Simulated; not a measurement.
Computed with an electronic-structure code, DFT PBE, scalar-relativistic, plane waves, PAW. The screen uses 420 eV, coarse Γ-centred meshes (up to 0.6 Å⁻¹ on the start cell), Gaussian smearing of 0.15 eV, tolerances of 0.08 eV/Å and 0.8 GPa and 16 steps at most, with the symmetry of each start kept. Magnetic atoms start with parallel moments. Energies are free energies per atom, good to about 0.1 eV/atom between metallic cells, end volumes are rough, and groups of ends are read at 0.1 Å.

Two trial cells of Na₂Fe₂S₃, not yet relaxed:

A.

Space group R-3m:H (No. 166). a = 6.112 Å, b = 6.112 Å, c = 15.154 Å, α = 90.00°, β = 90.00°, γ = 120.00°
```tsv
atom	site	symmetry	x	y	z
Na	3a	-3m	0.0000	0.0000	0.0000
Na	3b	-3m	0.6667	0.3333	0.8333
Fe	6c	3m	0.6667	0.3333	0.9909
S	9e	.2/m	0.5000	0.0000	0.0000
```

B.

Space group I4/mmm (No. 139). a = 5.899 Å, b = 5.899 Å, c = 9.184 Å, α = 90.00°, β = 90.00°, γ = 90.00°
| atom | site | symmetry | x | y | z |
| --- | --- | --- | --- | --- | --- |
| Na | 4e | 4mm | 0.5000 | 0.5000 | 0.2740 |
| Fe | 4d | -4m2 | 0.0000 | 0.5000 | 0.2500 |
| S | 4c | mmm. | 0.0000 | 0.5000 | 0.0000 |
| S | 2b | 4/mmm | 0.5000 | 0.5000 | 0.0000 |

Task: Does the order of the two change on relaxation?

Result: As given, B is lower by 0.28 eV/atom. Relaxed, A is lower by 0.48 eV/atom, so the order turns round. A goes from R-3m at 23.3 Å³/atom to R-3m at 26.8 Å³/atom and gains 0.90 eV/atom. B goes from I4/mmm at 22.8 Å³/atom to I4/mmm at 21.9 Å³/atom and gains 0.14 eV/atom. The closest pair in A goes from Fe–S at 1.77 Å to Fe–S at 2.03 Å. The closest pair in B goes from Fe–S at 2.30 Å to Fe–S at 2.12 Å. At the end: counting S atoms around Fe and Na (those within 1.25 times the shortest such distance or 1.15 times the sum of covalent radii; the shortest distance is added where it is long for a bond; a slash parts the counts of unlike sites), A has Na 6/6 from 3.4 Å, Fe 3 and B has Na 1, Fe 2.

No Hubbard U is applied to the 3d shell of Fe. Other magnetic orders may lie lower.

Of two of the runs behind this (PBE cell relaxation; inputs of 7 atoms), the shorter took 43 s of wall time and the longer 85 s, on one thread of Arm Neoverse V1. Launch command: `dft run input.yaml --threads 1 --pin off --max-ram 2560MiB --backend cpu --events-out ev --progress --plain --runs-dir out`. The hosts were shared, so the times are rough. The program was a development build.
